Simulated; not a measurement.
**Which starts lead to the lowest SiB₃ cell?**

Computed with DFT PBE, scalar-relativistic, plane waves, PAW. Each cell gets a short relaxation within its symmetry: 420 eV, a coarse mesh through Γ, smearing of 0.2 eV, at most 16 steps to 0.08 eV/Å and 0.8 GPa. No spin polarisation. Energies are free energies per atom, good to about 0.1 eV/atom between metallic cells, end volumes are rough, and groups of ends are read at 0.1 Å.

The candidates are structure types from databases with the species swapped, cells proposed by chemical analogy and random cells on Wyckoff sites, with guessed sizes.

| # | made from | sites | V start (Å³/atom) |
| --- | --- | --- | --- |
| 1 | random sites (P-1) | Si 1a; B 1d, 1f, 1c | 11.1 |
| 2 | random sites (P4_2) | Si 2c; B 2a, 4d | 10.5 |
| 3 | random sites (Fm-3m) | Si 4b; B 8c, 4a | 11.5 |
| 4 | random sites (I4/mmm) | Si 2b; B 4e, 2a | 10.4 |
| 5 | Pr3Cd cell (I4/mmm) | Si 2a; B 4d, 2b | 10.6 |
| 6 | random sites (R-3m) | Si 3a; B 9d | 9.3 |
| 7 | proposed by analogy (R-3m) | Si 6c, 6c; B 18h, 18h | 9.1 |
| 8 | random sites (Im-3m) | Si 2a; B 6b | 11.4 |
| 9 | proposed by analogy (R-3m) | Si 6c; B 18h | 9.1 |
| 10 | random sites (Fd-3m) | Si 8a; B 16d, 8b | 10.2 |
| 11 | random sites (P6/mmm) | Si 1a; B 1b, 2d | 11.2 |
| 12 | InHg3 cell (C222) | Si 2c; B 2a, 4k | 10.3 |
| 13 | random sites (P4/mmm) | Si 1b; B 1c, 2f | 11.1 |
| 14 | Cu3Pd cell (P4/mmm) | Si 1a; B 2e, 1c | 9.0 |
| 15 | GaHg3 cell (Fm-3m) | Si 4a; B 8c, 4b | 9.7 |
| 16 | random sites (I4/mmm) | Si 2a; B 4c, 2b | 11.2 |
| 17 | ScCl3 cell (R-3) | Si 6c; B 18f | 9.6 |
| 18 | random sites (P6mm) | Si 2b; B 6e | 11.5 |
| 19 | random sites (Immm) | Si 2c, 2a; B 8k, 4i | 11.6 |
| 20 | random sites (R3m) | Si 3a; B 9b | 11.5 |
| 21 | random sites (P4/mbm) | Si 2b; B 4g, 2d | 11.4 |
| 22 | AlV3 cell (Cmmm) | Si 2a; B 4l, 2d | 9.4 |
| 23 | random sites (Amm2) | Si 2a; B 2b, 2b, 2b | 11.8 |
| 24 | BePd3 cell (Cmcm) | Si 4c; B 4c, 8f | 9.7 |
| 25 | random sites (I-4m2) | Si 2a; B 4f, 2b | 11.5 |
| 26 | proposed by analogy (R3m) | Si 9b; B 9b, 9b, 9b | 9.1 |
| 27 | FePd3 cell (R-3m) | Si 3a; B 6c, 3b | 10.1 |
| 28 | random sites (P6_3) | Si 2a; B 6c | 9.2 |
| 29 | AlF3 cell (Pm-3m) | Si 1a; B 3d | 8.8 |
| 30 | random sites (Pm-3m) | Si 1b; B 3c | 11.2 |
| 31 | proposed by analogy (P-4m2) | Si 1a; B 1c, 2g | 9.1 |
| 32 | Nb3Rh cell (Pm-3n) | Si 2a; B 6c | 10.3 |
| 33 | Ce3Y cell (P-6m2) | Si 1f; B 1c, 2g | 9.6 |
| 34 | random sites (P-3m1) | Si 1b; B 1a, 2d | 9.7 |
| 35 | Sc3Hg cell (P6_3/mmc) | Si 2d; B 6h | 10.4 |
| 36 | Ti3Nb cell (Amm2) | Si 2b; B 2a, 4c | 11.4 |
| 37 | Bi3Sb cell (R3m) | Si 3a; B 3a, 3a, 3a | 11.0 |
| 38 | random sites (F-43m) | Si 4b, 4d; B 16e, 4a, 4c | 10.3 |
| 39 | Co3H cell (P6_3/mmc) | Si 2a; B 4f, 2d | 8.1 |
| 40 | random sites (P4/mmm) | Si 2e; B 4l, 1b, 1a | 10.0 |
| 41 | random sites (P4/mmm) | Si 1b; B 2g, 1c | 11.8 |
| 42 | random sites (R-3m) | Si 3a; B 9e | 10.7 |
| 43 | NbRh3 cell (Pm-3m) | Si 1a; B 3c | 9.7 |
| 44 | random sites (P6/mmm) | Si 2e; B 4h, 2c | 10.0 |

Q: Rank the ends, and say which starts fall together.

A: The lowest end has space group R-3m (No. 166) and 9.2 Å³/atom; only candidate 7 reaches it. The lowest start before relaxing, candidate 7, is that one.

```tsv
#	E start (eV/atom)	E end (eV/atom)	end group	V end (Å³/atom)	finished	same end as
7	0.25	0.00	R-3m	9.2	yes	-
17	2.12	0.11	R-3	10.1	stopped early	-
39	2.40	0.12	P6_3/mmc	8.1	yes	-
24	1.51	0.12	Cmcm	9.5	stopped early	-
26	0.89	0.12	R3m	9.3	yes	-
9	0.79	0.15	R-3m	13.8	stopped early	-
31	0.52	0.25	P-4m2	10.2	yes	-
36	1.75	0.26	P-6m2	8.2	stopped early	-
12	1.46	0.27	P-4m2	9.6	yes	-
33	1.46	0.32	P-6m2	8.3	stopped early	-
34	1.15	0.39	P-3m1	8.3	yes	-
37	1.08	0.41	R-3m	8.2	yes	-
27	1.61	0.41	R-3m	8.2	yes	37
4	1.39	0.45	I4/mmm	8.3	yes	-
18	1.84	0.47	P6/mmm	11.2	yes	-
6	0.65	0.55	R-3m	10.7	yes	-
22	1.53	0.56	Cmmm	9.1	yes	-
1	1.47	0.56	C2/m	10.3	stopped early	-
20	2.55	0.56	R3m	13.6	yes	-
19	1.61	0.58	Cmmm	10.9	yes	-
23	0.80	0.59	Cmmm	10.7	yes	-
11	1.00	0.59	P6/mmm	11.9	stopped early	-
2	1.29	0.60	P4_222	9.4	yes	-
41	1.89	0.65	P4/mmm	9.3	yes	-
8	1.04	0.73	Im-3m	8.7	yes	-
25	1.03	0.73	Im-3m	8.7	yes	8
16	1.20	0.73	Im-3m	8.7	yes	8
44	1.07	0.76	P6/mmm	8.7	yes	-
40	1.29	0.76	P4/mmm	12.0	yes	-
28	2.18	0.81	P6_3/mmc	13.9	stopped early	-
21	1.37	0.81	P4/mmm	10.8	yes	-
13	0.82	0.82	P4/mmm	11.3	yes	21
35	1.47	0.90	P6_3/mmc	8.6	yes	-
10	1.12	0.93	Fd-3m	12.6	yes	-
42	1.20	1.02	R-3m	13.4	yes	-
5	1.45	1.05	I4/mmm	7.8	yes	-
43	1.30	1.09	Pm-3m	7.6	yes	-
14	1.20	1.09	Pm-3m	7.6	yes	43
32	1.40	1.14	Pm-3n	7.9	yes	-
15	1.38	1.29	Fm-3m	8.3	yes	-
3	1.64	1.29	Fm-3m	8.3	yes	15
38	3.35	1.56	F-43m	16.1	yes	-
29	3.81	1.85	Pm-3m	16.2	yes	-
30	2.50	1.85	Pm-3m	16.1	yes	29
```

Energies count from the lowest end; groups are read at 0.1 Å. Cells stopped early, at the step cap or the time limit, are upper bounds. Ends are matched loosely, so a merged end can be a slightly distorted copy, and ends listed apart can be strained forms of one structure.

The runs shown took about 6.9 CPU minutes on AMD EPYC 9R45 96-Core Processor (Zen 5), a shared host. Some structure types and database cells were kept out of the candidates from the start, so a known form may be missing.
